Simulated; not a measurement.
Computed with an electronic-structure code, DFT PBE, scalar-relativistic, plane waves, PAW. All cells share a 420 eV cutoff and Γ-centred k meshes spaced at most about 0.3 Å⁻¹ (about 0.25 or finer for metals, 2π included). Spin is collinear.

Temperature and zero-point effects are left out.

Two relaxed structures of TlWCl₆:

A. (parallel moments up to 0.6 μB)

Space group R-3:H (No. 148). a = 6.834 Å, b = 6.834 Å, c = 18.852 Å, α = 90.00°, β = 90.00°, γ = 120.00°
```
atom  site  symmetry       x       y       z
  Tl    3a       -3.  0.0000  0.0000  0.0000
   W    3b       -3.  0.3333  0.6667  0.1667
  Cl   18f         1  0.2769  0.9135  0.2382
```

B. (parallel moments up to 0.6 μB)

Space group Fm-3m (No. 225). a = 11.167 Å, b = 11.167 Å, c = 11.167 Å, α = 90.00°, β = 90.00°, γ = 90.00°
```tsv
atom	site	symmetry	x	y	z
Tl	4a	m-3m	0.0000	0.0000	0.0000
W	4b	m-3m	0.5000	0.0000	0.0000
Cl	24e	4m.m	0.2902	0.0000	0.0000
```

Problem. Which would you expect to be lower, and how large is the difference?

Solution. A is lower, by 42 meV/atom. A has space group R-3 (No. 148), 31.8 Å³/atom and no gap on its mesh; B has space group Fm-3m (No. 225), 43.5 Å³/atom and no gap. Counting Cl atoms around Tl and W (those within 1.25 times the shortest such distance or 1.15 times the sum of covalent radii; the shortest distance is added where it is long for a bond), A has Tl 6 from 3.3 Å, W 6 and B has Tl 6 from 3.2 Å, W 6. The denser one is the lower, and pressure would at first widen the difference. In A, Tl has 6 Cl at 3.30 Å; W has 6 Cl at 2.34 Å; Cl has 1 W at 2.34 Å, 1 Tl at 3.30 Å and 4 Cl at 3.31 Å. In B, around Tl lie 6 Cl at 3.24 Å; W has 6 Cl at 2.34 Å; Cl is surrounded by 1 W at 2.34 Å and 1 Tl at 3.24 Å. Origin: A, invented, then shaken at random and relaxed again; B, invented. Shaken at random and relaxed again, B falls into A, 42 meV/atom lower, so it is a saddle point or a shallow minimum.

Spin–orbit coupling, which can matter for Tl and W, is left out. The magnetic state reached may not be the lowest. Cells without such a test can be saddle points. Some types were kept out of the candidates beforehand, so the set may lack a known form.
